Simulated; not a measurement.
A crystal relaxed with r2SCAN in a PAW code has space group R-3m:H (No. 166) and a = 4.441 Å, c = 21.960 Å.

```
atom  site       x       y       z
  Rb    3a  0.0000  0.0000  0.0000
  Ag    3b  0.6667  0.3333  0.8333
  Xx    6c  0.3333  0.6667  0.9002
```

The r2SCAN gap is indirect, 2.75 eV (T to Γ), below the direct gap of 2.86 eV at Γ. The HSE06 gap is indirect, 3.55 eV (T to Γ), below the direct gap of 3.67 eV at Γ. Meshes: r2SCAN 6×6×6, HSE06 4×4×4.

Task: Which element is Xx?
A. Br
B. I
C. Cl
D. H

Result: A. Xx is Br: an ordered 4-atom cell of RbAgBr2 on the rocksalt lattice (R-3m). Rb has 6 Br at 3.37 Å; Ag has 6 Br at 2.95 Å; Br has 3 Ag at 2.95 Å and 3 Rb at 3.37 Å.

All values are calculated for a non-magnetic cell, which may be hypothetical.

The runs are scalar-relativistic, without spin-orbit coupling.

Run times: 6 timed runs behind this (inputs of 4 atoms) needed 10 s to 3.7 min of wall time each (median 43 s), on 2 threads of Arm Neoverse N1. The hosts were shared, so the times are rough. The program was a development build.
